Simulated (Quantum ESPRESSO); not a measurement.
Runs of Quantum ESPRESSO 7.5 on CuO. It takes space group P-6m2 (No. 187, hexagonal). The conventional cell has a = 2.836 Å, b = 2.836 Å, c = 2.768 Å, α = 90.00°, β = 90.00°, γ = 120.00°. Cu (site symmetry -6m2) is surrounded by 6 O at 2.14 Å. Around O (site symmetry -6m2) lie 6 Cu at 2.14 Å. Measurements of this composition are mostly on another form, of space group No. 15.

```csv
task,level,potentials or basis,cell,cutoff (eV),form of the LDA correlation,most ionic steps,forc conv thr,etot conv thr,ion dynamics,gap on the mesh (eV),pressure (GPa),V0 of scaled cells (Å³/atom),B0 (GPa)
equation of state,PBEsol,GBRV 1.5 PBEsol,as given,762,-,-,-,-,-,-,-,(a),(b)
band structure,PBEsol,GBRV 1.5 PBEsol,as given,762,-,-,-,-,-,none,-9.0,-,-
single point,PBE,SSSP 1.3 efficiency PBE,as given,748,-,-,-,-,-,none,-1.0,-,-
relaxation of cell and atoms,LDA,GBRV 1.5 LDA,relaxed to 0.3 kbar,762,PZ81,40,0.0004 Ry/bohr,1e-05 Ry,bfgs,none,-0.3,-,-
single point,PBE,SSSP 1.3 efficiency PBE,"atoms moved at random, drawn with an rms of 0.05 Å",748,-,-,-,-,-,none,0.0,-,-
relaxation of cell and atoms,PBEsol,GBRV 1.5 PBEsol,relaxed to 0.3 kbar,762,-,40,0.0004 Ry/bohr,1e-05 Ry,bfgs,none,-0.2,-,-
equation of state,PBE,SSSP 1.3 efficiency PBE,as given,748,-,-,-,-,-,-,-,9.62,170
```

Alike in all rows: no spin polarisation; k mesh 11 × 11 × 10; smearing fermi-dirac 0.05 eV.

Question: Estimate the missing entries.

Answer: (a) 9.19; (b) 198.

Caveats: the run has no spin polarisation; an odd number of electrons without spin polarisation forces a metal (some runs); a magnetic or distorted state may lie lower (some runs); semilocal functionals often make such compounds metallic where correlation or magnetic order opens a gap, which also shifts bond lengths (some runs); the cell was scaled at fixed shape and fractional positions, which overstates the stiffness of a crystal with free parameters, most of all of layers and chains (some runs).

A gap of «none» marks a metal or a gap under the smearing width.

The runs don't all hold the same shells in valence.

Wall times with 2 atoms in the input: PBEsol band structure, 38 s; PBE single point (2 runs), 27 to 85 s each; LDA cell relaxation, 2.2 min; PBE equation of state, 2.3 min; PBEsol cell relaxation, 2.6 min; PBEsol equation of state, 3.4 min. They ran on one thread of Arm Neoverse V1 or Intel Xeon at 2.7 GHz. Launch command of the longest: `OMP_NUM_THREADS=1 pw.x -in pw.in > pw.out`. This isn't a like-for-like benchmark. The hosts were shared with other jobs, which can slow a run.
